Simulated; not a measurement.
The cell is an ordered 4-atom cell of ZnCdSe₂ on the wurtzite lattice (P3m1); cell and atoms were relaxed with r2SCAN. The symmetry is P3m1 (No. 156, trigonal); conventional cell a = 4.154 Å, c = 6.882 Å, 25.72 Å³ an atom. Zn is surrounded by 4 Se at 2.45–2.51 Å; Cd is surrounded by 4 Se at 2.61–2.65 Å; Se is surrounded by 1 Zn at 2.45 Å and 3 Cd at 2.61 Å; Se is surrounded by 3 Zn at 2.51 Å and 1 Cd at 2.65 Å.

```yaml
crystal:
  lattice:
    - [4.15434, 0.00000, 0.00000]
    - [-2.07717, 3.59777, 0.00000]
    - [0.00000, 0.00000, 6.88218]
  atoms:
    - { symbol: Zn, position: [0.33333, 0.66667, 0.99887] }
    - { symbol: Cd, position: [0.66667, 0.33333, 0.50586] }
    - { symbol: Se, position: [0.33333, 0.66667, 0.35492] }
    - { symbol: Se, position: [0.66667, 0.33333, 0.89034] }
```

3 runs of the program on this cell differ in the functional (and in the settings that go with it). Levels are in eV from each run's valence top; v1 is the last filled band, c1 the first empty one.

Run A, mean stress +0.6 GPa (compression positive):
```
point     v2     v1    c1    c2
    Γ   0.00   0.00  1.72  3.31
    M  -1.71  -0.83  3.93  4.43
    K  -2.26  -1.99  4.71  6.02
    A  -0.26  -0.26  3.13  3.90
```

Run B, mean stress 0.0 GPa (compression positive):
```
point     v2     v1    c1    c2
    Γ   0.00   0.00  1.24  2.79
    M  -1.62  -0.78  3.37  3.87
    K  -2.15  -1.87  4.19  5.31
    A  -0.25  -0.25  2.56  3.39
```

Run C, mean stress +0.5 GPa (compression positive):
```
point     v2     v1    c1    c2
    Γ   0.00   0.00  2.33  3.98
    M  -1.75  -0.85  4.61  5.11
    K  -2.31  -2.03  5.38  6.74
    A  -0.27  -0.27  3.78  4.57
```

Problem. Match the runs to r2SCAN, HSE06, PBE0.

Solution. A is HSE06, B is r2SCAN, C is PBE0. In order of the gap: r2SCAN 1.24, HSE06 1.72, PBE0 2.33 eV. The stress vanishes for r2SCAN, which relaxed the cell.

Note: simulated data, non-magnetic, for a generated structure that need not be the stable one.

Spin-orbit coupling is left out.

The stress of a hybrid is loosely converged in these runs.

The meshes of the hybrids are coarse, so their gaps aren't converged to the digits shown.

Wall times with 4 atoms in the input: PBE relaxation, 41 s; PBE band structure, 42 s; r2SCAN single point, 73 s; r2SCAN relaxation, 90 s; HSE06 single point, 7.5 min; PBE0 single point, 7.8 min. They ran on 2 threads of Arm Neoverse N1. Launch command: `dft run input.yaml --threads 2 --pin off --max-ram 2211MiB --backend cpu --events-out ev --progress --plain --runs-dir out`. Each time covers all that its run computed. The hosts were shared, and the program was a development build.
